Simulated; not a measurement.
The calculation used an electronic-structure code, DFT PBE, scalar-relativistic, plane waves, PAW. Cutoff 420 eV, Γ-centred 10×10×10 mesh (8-atom cell), Gaussian smearing of 0.02 eV, no spin polarisation.

Formation energies are uncorrected and refer to the elements' standard structures at the same level. The references include black phosphorus.

Problem. Propose a candidate for a tetragonal semiconductor with formula Ga₄As₃P, with a gap near 0.5 eV, a formation energy near −0.37 eV/atom and about 23 Å³ per atom, in a cell of 8 atoms.

Solution. Ga₄As₃P, space group I-42m (No. 121). Ga is surrounded by 1 P at 2.40 Å and 3 As at 2.48–2.49 Å; P is surrounded by 4 Ga at 2.40 Å; around As on a site of symmetry -4 lie 4 Ga at 2.48 Å; As on a site of symmetry -42m is surrounded by 4 Ga at 2.49 Å.

```xyz
8
Lattice="-2.8421 2.8421 5.6825 2.8421 -2.8421 5.6825 2.8421 2.8421 -5.6825" Properties=species:S:1:pos:R:3 pbc="T T T"
Ga    1.3836    1.3836   -1.3945
Ga    1.4585    1.4585    4.2880
Ga    1.4585   -1.4585    7.0769
Ga   -1.4585    1.4585    7.0769
P     0.0000    0.0000    0.0000
As    2.8421    0.0000    2.8412
As    0.0000    2.8421    2.8412
As    0.0000    0.0000    5.6825
```

| Quantity | Value |
| --- | --- |
| Volume per atom | 22.95 Å³ |
| Density | 4.84 g/cm³ |
| Formation energy | −0.368 eV/atom |
| Gap on the 10×10×10 mesh of the 8-atom cell | 0.50 eV |

The structure comes from a proposed guess, relaxed at this level; another structure or a mixture of phases may lie lower. The answer needn't be unique; the calculation gave this one.

Kohn–Sham gaps at this level usually fall short of measured ones. The reference forms of As and P are held partly by dispersion forces, which this level lacks. A later test with randomly moved atoms came back to the same energy, though modes that don't fit the test's cell weren't probed.

Run times: of two of the runs behind this (PBE cell relaxation; inputs of 8 atoms), the shorter took 38 s of wall time and the longer 6.7 min, on one thread of Intel Xeon Platinum 8259CL (Skylake/Cascade Lake). Launch command: `dft run input.yaml --threads 1 --pin off --max-ram 2560MiB --backend cpu --events-out ev --progress --plain --runs-dir out`. The hosts were shared, and the program was a development build.
